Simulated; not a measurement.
# Electron scattering at the twin(11-21) boundary in hcp Ru with Cr (substitutional)

Wanted: what the twin(11-21) boundary in hcp Ru with Cr (substitutional) costs an interconnect.

Program: an electronic-structure code. Level of theory: plane-wave DFT, PBE, PAW files; relaxation of a bicrystal slab with its lowest layers held, in the first sound run; inputs show where later runs differ. Results are calculated unless marked as measured.

### 1. The starting structure

The cell holds 30 atoms: 29 Ru and 1 Cr. Cell: a = 4.687 Å, b = 5.065 Å, c = 30.351 Å, α = 90.0°, β = 90.0°, γ = 62.4°. It derives from Ru. built on the (1 1 1) plane; 2 overlapping atoms removed and the grains opened by 0 Å. Vacuum lies along c.

### 2. Relaxing the bicrystal

The boundary is built by mirroring the lower grain in the boundary plane and removing any atoms that overlap; then the Cr is put in at the boundary. A thin bicrystal slab is relaxed first, with the lowest layers held and the upper grain free to shift and open.

input.yaml reads:

```yaml
crystal:
  lattice:
    - [4.6865830751, 0.0, 0.0]
    - [2.3432915376, 4.4905462942, 0.0]
    - [0.0, 0.0, 30.350593883]
  atoms:
    - { symbol: Ru, position: [0.1443624965, 0.7946083403, 0.1647414222] }
    - { symbol: Ru, position: [0.5837211773, 0.2492243119, 0.1859937179] }
    - { symbol: Ru, position: [0.6897465249, 0.7038402836, 0.2072460136] }
    - { symbol: Ru, position: [0.1291052056, 0.1584562552, 0.2284983093] }
    - { symbol: Ru, position: [0.2351305532, 0.6130722268, 0.249750605] }
    - { symbol: Ru, position: [0.674489234, 0.0676881985, 0.2710029007] }
    - { symbol: Ru, position: [0.7805145816, 0.5223041701, 0.2922551964] }
    - { symbol: Ru, position: [0.2198732624, 0.9769201418, 0.3135074921] }
    - { symbol: Ru, position: [0.32589861, 0.4315361134, 0.3347597878] }
    - { symbol: Ru, position: [0.7652572907, 0.8861520851, 0.3560120835] }
    - { symbol: Ru, position: [0.8712826383, 0.3407680567, 0.3772643792] }
    - { symbol: Ru, position: [0.3106413191, 0.7953840284, 0.398516675] }
    - { symbol: Ru, position: [0.4166666667, 0.25, 0.4197689707] }
    - { symbol: Cr, position: [0.8560253475, 0.7046159716, 0.4410212664] }
    - { symbol: Ru, position: [0.3106413191, 0.7953840284, 0.4835258578] }
    - { symbol: Ru, position: [0.8712826383, 0.3407680567, 0.5047781535] }
    - { symbol: Ru, position: [0.7652572907, 0.8861520851, 0.5260304492] }
    - { symbol: Ru, position: [0.32589861, 0.4315361134, 0.5472827449] }
    - { symbol: Ru, position: [0.2198732624, 0.9769201418, 0.5685350406] }
    - { symbol: Ru, position: [0.7805145816, 0.5223041701, 0.5897873363] }
    - { symbol: Ru, position: [0.674489234, 0.0676881985, 0.611039632] }
    - { symbol: Ru, position: [0.2351305532, 0.6130722268, 0.6322919277] }
    - { symbol: Ru, position: [0.1291052056, 0.1584562552, 0.6535442234] }
    - { symbol: Ru, position: [0.6897465249, 0.7038402836, 0.6747965192] }
    - { symbol: Ru, position: [0.5837211773, 0.2492243119, 0.6960488149] }
    - { symbol: Ru, position: [0.1443624965, 0.7946083403, 0.7173011106] }
    - { symbol: Ru, position: [0.0383371489, 0.3399923686, 0.7385534063] }
    - { symbol: Ru, position: [0.5989784681, 0.885376397, 0.759805702] }
    - { symbol: Ru, position: [0.4929531205, 0.4307604253, 0.7810579977] }
    - { symbol: Ru, position: [0.0535944398, 0.9761444537, 0.8023102934] }
kpoints:
  mp_grid: { grid: [6, 6, 1] }
hamiltonian:
  xc: pbe
scf:
  occupations: { method: fermi_dirac, width: 0.1 }
relax:
  f_tol: 0.03
  max_steps: 80
  constraints: [{ sites: [0, 1, 2, 3, 4, 5] }]
```

On the command line:

```console
dft run input.yaml --threads 4 --pin off --max-ram 15360MiB --backend cpu --events-out ev --progress --plain --runs-dir out
```

Numbers of over 12 decimals in the logs are rounded to 6 here.

Log:

```text
Engine: dft, aarch64-unknown-linux-gnu
Pseudopotentials: kind: paw
Pseudopotential: Ru, paw, valence charge 16, recommended cutoff 420 eV (normal), Ru.paw
Pseudopotential: Cr, paw, valence charge 14, recommended cutoff 420 eV (normal), Cr.paw
Functional definition: PBE
  parameter kappa = 0.804
  parameter beta = 0.066725
  exchange = pbe_x(kappa = kappa, mu = beta*pi^2/3)
  correlation = pbe_c(beta = beta)
Crystal: 30 atoms, lattice volume = 638.738 Å³
Basis set: ecut = 420 eV, 12485 PW (Γ), exchange–correlation on 64×72×432 points (8 copies of the dense FFT grid, shifted against one another)
Bands: 287, of which v1, the nominal top of the filled ones, is band 239 counted from 1 (238 counted from 0)
Symmetry: 1 space group operations
Space group: P1 (ITA 1), of the structure as read, at distance tolerance 8.6e-5 Å
k-points: 20 of 36 (time reversal used)
Non-local potential: Ru, projectors of the file, l = 0: 3, l = 1: 2, l = 2: 2, l = 3: 1
Non-local potential: Cr, projectors of the file, l = 0: 3, l = 1: 2, l = 2: 3, l = 3: 1
PAW form: soft (Blöchl's): semilocal exchange-correlation on the pseudo side does not see the compensation charge
PAW one-centre angular grid: Ru, 590 points (default); XC on 64 Gauss nodes
PAW one-centre angular grid: Cr, 590 points (default); XC on 64 Gauss nodes
Initial density: superposition of atomic densities (neutral atoms: chi_scale 0, normalization atom), corrected by the library's trained network
Initial wavefunctions: pseudopotential atomic-orbital guess
Functional: x = pbe(κ = 0.804, μ = 0.219515), c = pbe(β = 0.066725)
SCF iter   1: F=—  HF=-173848.058908 eV  |F-HF|=—  |Δ(HF+E_count)|=         —  Δρ=1.15e-2  dr2=1.19e1  ethr=1.77e-3  ⟨swp⟩=7.2  Hψ=23884  notcnv=0
preconditioner: auto → LDOS  [metal: Δε(μ)=0.003 eV  Ē_g=4.286 eV  σ=0.100 eV  W_gap=0.01  n_scr=178 (ndim 8)  ℏωp=22.7 eV  f_vac=0.297  D(μ)=34.92/eV (n_scr^D=360)  β→1.0]
SCF iter   2: F=—  HF=-173848.006390 eV  |F-HF|=—  |Δ(HF+E_count)|=   5.25e-2  Δρ=3.55e-3  dr2=1.69e-1  ethr=1.77e-3  ⟨swp⟩=1.4  Hψ=6629  notcnv=0  defer=12
SCF iter   3: F=—  HF=-173847.998742 eV  |F-HF|=—  |Δ(HF+E_count)|=   7.65e-3  Δρ=1.43e-3  dr2=1.47e-2  ethr=3.54e-5  ⟨swp⟩=2.0  Hψ=8178  notcnv=0  defer=18
SCF iter   4: F=—  HF=-173847.997172 eV  |F-HF|=—  |Δ(HF+E_count)|=   1.57e-3  Δρ=2.21e-4  dr2=5.63e-4  ethr=3.07e-6  ⟨swp⟩=2.4  Hψ=9383  notcnv=0  defer=18
SCF iter   5: F=—  HF=-173847.997133 eV  |F-HF|=—  |Δ(HF+E_count)|=   3.86e-5  Δρ=9.24e-5  dr2=1.42e-4  ethr=1.18e-7  ⟨swp⟩=2.6  Hψ=9653  notcnv=0  defer=18
SCF iter   6: F=—  HF=-173847.997139 eV  |F-HF|=—  |Δ(HF+E_count)|=   5.39e-6  Δρ=4.34e-5  dr2=3.29e-5  ethr=2.98e-8  ⟨swp⟩=2.1  Hψ=8474  notcnv=0  defer=18
SCF iter   7: F=-173847.997137 eV  HF=-173847.997139 eV  |F-HF|=2.10e-6  |Δ(HF+E_count)|=   1.34e-9  Δρ=1.57e-5  dr2=3.84e-6  ethr=4.71e-9  ⟨swp⟩=4.5  Hψ=18309  notcnv=0
SCF 1 converged in 7 iterations: F = -173847.997137 eV  dr2 = 3.84e-6
  greatest PAW one-centre occupation: 1.000 electrons in one spin orbital (limit 2), on the Cr atom at site 13 (counted from 0), in its partial waves of l = 0
relax step   1: F+E_penalty+E_count = -173847.99713666 eV  Δ(F+E_penalty+E_count) = +0.000e0 eV  max|allowed force component| = 1.504e0 eV/Å  Δτ_max = 0.0000 Å  (7 SCF iters, dr2 threshold 2.25e-5 eV, accepted)
Initial density: handed on by an earlier stage of this run
Initial wavefunctions: those handed on with the density
iter 1 solved again at ethr=1.29e-3 eV; its pass at ethr=3.10e-3 eV (dr2=6.17e0 eV) is discarded
SCF iter   1: F=—  HF=-173848.869480 eV  |F-HF|=—  |Δ(HF+E_count)|=         —  Δρ=1.62e-2  dr2=6.51e0  ethr=1.29e-3  ⟨swp⟩=1.2  Hψ=17158  notcnv=0  defer=18
preconditioner: auto → LDOS  [metal: Δε(μ)=0.007 eV  Ē_g=4.281 eV  σ=0.100 eV  W_gap=0.02  n_scr=178 (ndim 8)  ℏωp=22.7 eV  f_vac=0.300  D(μ)=33.71/eV (n_scr^D=342)  β→1.0]
SCF iter   2: F=—  HF=-173848.712910 eV  |F-HF|=—  |Δ(HF+E_count)|=   1.57e-1  Δρ=4.94e-3  dr2=2.23e-1  ethr=1.29e-3  ⟨swp⟩=2.0  Hψ=6286  notcnv=0  defer=18
SCF iter   3: F=—  HF=-173848.700031 eV  |F-HF|=—  |Δ(HF+E_count)|=   1.29e-2  Δρ=3.22e-3  dr2=1.00e-1  ethr=4.66e-5  ⟨swp⟩=3.0  Hψ=12643  notcnv=0  defer=18
SCF iter   4: F=—  HF=-173848.678296 eV  |F-HF|=—  |Δ(HF+E_count)|=   2.17e-2  Δρ=5.46e-4  dr2=2.90e-3  ethr=2.10e-5  ⟨swp⟩=2.4  Hψ=9748  notcnv=0  defer=18
SCF iter   5: F=—  HF=-173848.678857 eV  |F-HF|=—  |Δ(HF+E_count)|=   5.60e-4  Δρ=1.39e-4  dr2=1.44e-4  ethr=6.07e-7  ⟨swp⟩=2.7  Hψ=9904  notcnv=0  defer=20
SCF iter   6: F=—  HF=-173848.678959 eV  |F-HF|=—  |Δ(HF+E_count)|=   1.02e-4  Δρ=5.80e-5  dr2=2.98e-5  ethr=3.02e-8  ⟨swp⟩=2.6  Hψ=11279  notcnv=0  defer=20
SCF iter   7: F=-173848.678972 eV  HF=-173848.678972 eV  |F-HF|=8.81e-7  |Δ(HF+E_count)|=   1.32e-5  Δρ=1.87e-5  dr2=5.07e-6  ethr=6.24e-9  ⟨swp⟩=4.0  Hψ=16744  notcnv=0
SCF 2 converged in 7 iterations: F = -173848.678972 eV  dr2 = 5.07e-6
relax step   2: F+E_penalty+E_count = -173848.67897152 eV  Δ(F+E_penalty+E_count) = -6.818e-1 eV  max|allowed force component| = 7.470e-1 eV/Å  Δτ_max = 0.1950 Å  (7 SCF iters, dr2 threshold 1.00e-4 eV, accepted)
SCF iter   1: F=—  HF=-173849.728335 eV  |F-HF|=—  |Δ(HF+E_count)|=         —  Δρ=2.32e-2  dr2=3.11e1  ethr=3.10e-3  ⟨swp⟩=5.5  Hψ=13605  notcnv=0  defer=10
preconditioner: auto → LDOS  [metal: Δε(μ)=0.003 eV  Ē_g=4.319 eV  σ=0.100 eV  W_gap=0.01  n_scr=178 (ndim 8)  ℏωp=22.7 eV  f_vac=0.305  D(μ)=33.10/eV (n_scr^D=326)  β→1.0]
SCF iter   2: F=—  HF=-173849.271073 eV  |F-HF|=—  |Δ(HF+E_count)|=   4.57e-1  Δρ=1.03e-2  dr2=1.13e0  ethr=3.10e-3  ⟨swp⟩=2.0  Hψ=7369  notcnv=0  defer=21
SCF iter   3: F=—  HF=-173849.143538 eV  |F-HF|=—  |Δ(HF+E_count)|=   1.28e-1  Δρ=6.75e-3  dr2=6.34e-1  ethr=2.36e-4  ⟨swp⟩=3.0  Hψ=11974  notcnv=0  defer=21
SCF iter   4: F=—  HF=-173849.061421 eV  |F-HF|=—  |Δ(HF+E_count)|=   8.21e-2  Δρ=8.97e-4  dr2=9.03e-3  ethr=1.33e-4  ⟨swp⟩=2.0  Hψ=9258  notcnv=0  defer=21
SCF iter   5: F=—  HF=-173849.060622 eV  |F-HF|=—  |Δ(HF+E_count)|=   7.99e-4  Δρ=2.51e-4  dr2=1.44e-3  ethr=1.89e-6  ⟨swp⟩=2.9  Hψ=11893  notcnv=0  defer=21
SCF iter   6: F=—  HF=-173849.060871 eV  |F-HF|=—  |Δ(HF+E_count)|=   2.49e-4  Δρ=9.20e-5  dr2=9.47e-5  ethr=3.00e-7  ⟨swp⟩=1.6  Hψ=6257  notcnv=0  defer=21
SCF iter   7: F=-173849.060882 eV  HF=-173849.060889 eV  |F-HF|=7.45e-6  |Δ(HF+E_count)|=   1.86e-5  Δρ=2.74e-5  dr2=1.38e-5  ethr=7.30e-9  ⟨swp⟩=5.0  Hψ=19437  notcnv=0
SCF 3 converged in 7 iterations: F = -173849.060882 eV  dr2 = 1.38e-5
relax step   3: F+E_penalty+E_count = -173849.06088169 eV  Δ(F+E_penalty+E_count) = -3.819e-1 eV  max|allowed force component| = 3.648e-1 eV/Å  Δτ_max = 0.1935 Å  (7 SCF iters, dr2 threshold 3.49e-5 eV, accepted)
[...]
relax step   4: F+E_penalty+E_count = -173849.15026654 eV  Δ(F+E_penalty+E_count) = -8.938e-2 eV  max|allowed force component| = 1.246e0 eV/Å  Δτ_max = 0.2000 Å  (7 SCF iters, dr2 threshold 3.17e-5 eV, accepted)
[...]
relax step   5: F+E_penalty+E_count = -173849.24999183 eV  Δ(F+E_penalty+E_count) = -9.973e-2 eV  max|allowed force component| = 1.155e-1 eV/Å  Δτ_max = 0.1428 Å  (7 SCF iters, dr2 threshold 1.00e-4 eV, accepted)
[...]
relax step   6: F+E_penalty+E_count = -173849.18353998 eV  Δ(F+E_penalty+E_count) = +6.645e-2 eV  max|allowed force component| = 3.547e-1 eV/Å  Δτ_max = 0.1326 Å  (9 SCF iters, rejected (line search))
[...]
relax step   7: F+E_penalty+E_count = -173849.25336029 eV  Δ(F+E_penalty+E_count) = -3.368e-3 eV  max|allowed force component| = 1.840e-1 eV/Å  Δτ_max = 0.0663 Å  (8 SCF iters, accepted)
[...]
relax step   8: F+E_penalty+E_count = -173849.25906864 eV  Δ(F+E_penalty+E_count) = -5.708e-3 eV  max|allowed force component| = 4.356e-2 eV/Å  Δτ_max = 0.0449 Å  (6 SCF iters, dr2 threshold 2.12e-6 eV, accepted)
SCF iter   1: F=—  HF=-173849.259945 eV  |F-HF|=—  |Δ(HF+E_count)|=         —  Δρ=9.25e-4  dr2=1.17e-2  ethr=2.87e-5  ⟨swp⟩=2.0  Hψ=9601  notcnv=0  defer=21
preconditioner: auto → LDOS  [metal: Δε(μ)=0.002 eV  Ē_g=4.375 eV  σ=0.100 eV  W_gap=0.01  n_scr=178 (ndim 8)  ℏωp=22.7 eV  f_vac=0.313  D(μ)=32.48/eV (n_scr^D=306)  β→1.0]
SCF iter   2: F=—  HF=-173849.259240 eV  |F-HF|=—  |Δ(HF+E_count)|=   7.05e-4  Δρ=5.05e-4  dr2=1.51e-3  ethr=2.45e-6  ⟨swp⟩=2.0  Hψ=9011  notcnv=0  defer=21
SCF iter   3: F=—  HF=-173849.258837 eV  |F-HF|=—  |Δ(HF+E_count)|=   4.04e-4  Δρ=1.57e-4  dr2=1.42e-4  ethr=3.15e-7  ⟨swp⟩=3.0  Hψ=11849  notcnv=0  defer=21
SCF iter   4: F=—  HF=-173849.258806 eV  |F-HF|=—  |Δ(HF+E_count)|=   3.05e-5  Δρ=3.74e-5  dr2=1.27e-5  ethr=2.96e-8  ⟨swp⟩=3.0  Hψ=10451  notcnv=0  defer=21
SCF iter   5: F=—  HF=-173849.259865 eV  |F-HF|=—  |Δ(HF+E_count)|=   1.06e-3  Δρ=8.65e-6  dr2=6.54e-7  ethr=2.66e-9  ⟨swp⟩=2.4  Hψ=9674  notcnv=0  defer=21
SCF iter   6: F=-173849.259865 eV  HF=-173849.259865 eV  |F-HF|=5.10e-8  |Δ(HF+E_count)|=   5.60e-7  Δρ=3.24e-6  dr2=9.92e-8  ethr=2.09e-11  ⟨swp⟩=5.3  Hψ=22276  notcnv=0
SCF 9 converged in 6 iterations: F = -173849.259865 eV  dr2 = 9.92e-8
relax step   9: F+E_penalty+E_count = -173849.25986517 eV  Δ(F+E_penalty+E_count) = -7.965e-4 eV  max|allowed force component| = 2.121e-2 eV/Å  Δτ_max = 0.0094 Å  (6 SCF iters, accepted)
SCF converged after 6 iterations
Free energy (F): -173849.259865 eV
Harris-Foulkes:  -173849.259865 eV  (|F-HF|=5.10e-8)
Internal energy: -173848.187883 eV  (E = F + TS)
E sigma→0 (E₀):  -173848.723874 eV
Entropy (-TS):   -1.071982 eV (-35.733 meV/atom)
Fermi energy:    13.289208 eV
--- Per-component energies (eV) ---
  E_band       = -6460.054927
  E_kinetic    = 15240.753072
  E_local      = -647086.244587  (includes V_loc(G=0)·N_el)
  E_nonlocal   = 10040.235590
  E_hartree    = 314557.981169
  E_xc         = -5651.165082
  E_vxc        = -7095.706797  (∫ρ·V_xc dr)
  E_paw        = -101560.679538  (= ΣΔE_a)
  E_vpaw       = -6675.057997  (= ΣTr[D̂ρ^β])
  E_aug_tail   = -0.005121  (compensation charges beyond the density's cutoff)
  E_ewald      = 240610.936614
  E_smearing   = -1.071982  (= −TS)
  E_closure    = -0.000000  (closes the sum)
  Σ components = -173849.259865   (vs F -173849.259865, Δ=0.00e0)
--- Forces (eV/Å), atoms counted from 1 ---
  atom   1  Ru     0.20122755    -0.05949969     1.51677917
  atom   2  Ru    -0.16958635    -0.01980657     0.47431698
  atom   3  Ru     0.11033417     0.23855473    -0.34769358
  atom   4  Ru     0.07105299    -0.18989620    -0.81844364
  atom   5  Ru    -0.32525188    -0.00734961    -0.32947836
  atom   6  Ru     0.11784012     0.02660981    -0.49996043
  atom   7  Ru     0.00975676     0.00094016     0.00086852
  atom   8  Ru    -0.01299496     0.00476562    -0.00397347
  atom   9  Ru    -0.01674558    -0.01155390     0.00551853
  atom  10  Ru     0.00768222     0.00466861    -0.00445215
  atom  11  Ru     0.00329064    -0.00080033    -0.00177149
  atom  12  Ru     0.00192360     0.00261397    -0.00933491
  atom  13  Ru     0.00039773     0.00251757    -0.00120301
  atom  14  Cr     0.00693142    -0.00444824     0.00359937
  atom  15  Ru    -0.00272407     0.00630316     0.00201184
  atom  16  Ru    -0.00800748     0.00074512    -0.01265922
  atom  17  Ru     0.00673144     0.00466855     0.00223663
  atom  18  Ru     0.00167722    -0.00429475     0.00377026
  atom  19  Ru     0.00464396    -0.00458322     0.00646448
  atom  20  Ru    -0.00812521     0.00317247     0.00853810
  atom  21  Ru    -0.00788781     0.00412105     0.00011850
  atom  22  Ru     0.00845457    -0.00324580     0.00539863
  atom  23  Ru     0.00044721     0.00060242    -0.00405666
  atom  24  Ru    -0.00507281     0.00125876     0.00503905
  atom  25  Ru    -0.00471585     0.00199779     0.00081118
  atom  26  Ru     0.00608083    -0.00094069    -0.00290304
  atom  27  Ru     0.02120855    -0.00523320     0.00842156
  atom  28  Ru    -0.00977028     0.00605007    -0.00311627
  atom  29  Ru    -0.01751144     0.00674899     0.00102140
  atom  30  Ru     0.00873722    -0.00480465    -0.00582760
  max |Σ_I F_I| component: 1.18e-4 eV/Å
--- Relaxed structure (9 steps of the walk, 8 accepted, 0 SCFs on fresh bases) ---
  F+E_penalty+E_count = -173849.25986517 eV   max|allowed force component| = 2.121e-2 eV/Å
  atoms:
    - { symbol: Ru, position: [0.144362, 0.7946083403, 0.164741] }
    - { symbol: Ru, position: [0.583721, 0.249224, 0.185994] }
    - { symbol: Ru, position: [0.689747, 0.703840, 0.207246] }
    - { symbol: Ru, position: [0.1291052056, 0.158456, 0.228498] }
    - { symbol: Ru, position: [0.235131, 0.6130722268, 0.249751] }
    - { symbol: Ru, position: [0.674489, 0.0676881985, 0.271003] }
    - { symbol: Ru, position: [0.781481, 0.519696, 0.293789] }
    - { symbol: Ru, position: [0.216444, 0.980635, 0.313060] }
    - { symbol: Ru, position: [0.325055, 0.430599, 0.335240] }
    - { symbol: Ru, position: [0.761478, 0.894924, 0.357626] }
    - { symbol: Ru, position: [0.881461, 0.341157, 0.381122] }
    - { symbol: Ru, position: [0.319602, 0.786330, 0.395057] }
    - { symbol: Ru, position: [0.407319, 0.271623, 0.434824] }
    - { symbol: Cr, position: [0.865829, 0.718083, 0.434364] }
    - { symbol: Ru, position: [0.322329, 0.784572, 0.473763] }
    - { symbol: Ru, position: [0.883926, 0.337892, 0.487382] }
    - { symbol: Ru, position: [0.763641, 0.892156, 0.511024] }
    - { symbol: Ru, position: [0.327811, 0.426564, 0.533143] }
    - { symbol: Ru, position: [0.218449, 0.977671, 0.555571] }
    - { symbol: Ru, position: [0.782387, 0.519303, 0.575243] }
    - { symbol: Ru, position: [0.676103, 0.066528, 0.598164] }
    - { symbol: Ru, position: [0.236463, 0.609459, 0.618295] }
    - { symbol: Ru, position: [0.129111, 0.156058, 0.640603] }
    - { symbol: Ru, position: [0.690630, 0.699996, 0.661420] }
    - { symbol: Ru, position: [0.583091, 0.247115, 0.683203] }
    - { symbol: Ru, position: [0.141873, 0.792351, 0.704135] }
    - { symbol: Ru, position: [0.040985, 0.337395, 0.727255] }
    - { symbol: Ru, position: [0.602025, 0.887384, 0.747932] }
    - { symbol: Ru, position: [0.491653, 0.432232, 0.766564] }
    - { symbol: Ru, position: [0.056680, 0.971325, 0.784880] }
```

The job ended after 19 min (4 threads of Arm Neoverse V2, shared host; peak memory 4.9 GiB).

This run has no spin polarisation, although Cr can carry a moment.

The steps of the relaxation:

```csv
step,energy less that of the first step (eV),largest force component (eV/Å)
1,0.0000,1.5043
2,-0.6818,0.7470
3,-1.0637,0.3648
4,-1.1531,1.2463
5,-1.2529,0.1155
6,-1.1864,0.3547
7,-1.2562,0.1840
8,-1.2619,0.0436
9,-1.2627,0.0212
```

Relaxation step 6 was tried and not accepted.

The atoms that moved most (Å):

```csv
atom,dx,dy,dz,length
Ru16,0.053,-0.013,-0.528,0.531
Ru30,0.003,-0.022,-0.529,0.529
Ru13,0.007,0.097,0.457,0.467
Ru17,0.006,0.027,-0.455,0.456
Ru20,0.002,-0.013,-0.441,0.442
Ru29,-0.003,0.007,-0.440,0.440
Ru18,-0.003,-0.022,-0.429,0.430
Ru22,-0.002,-0.016,-0.425,0.425
```

This step gave:

```
free energy             : -173849.2599 eV
energy at zero smearing : -173848.7239 eV
Fermi energy            : 13.29 eV
```

The largest force component on a free atom ends at 0.021 eV/Å, under the tolerance of 0.03, after 9 steps.

(Part 1 of 2 ends here.)

[Logs are printed without paths, hosts, clocks, repeated set-up lines and the standing remarks that a program may print on its own settings, such as how far it seeks lower states.]

[Hosts, paths, dates, database ids (printed as entryN), source tags and the programs' standing remarks are cut or masked in the printed files.]
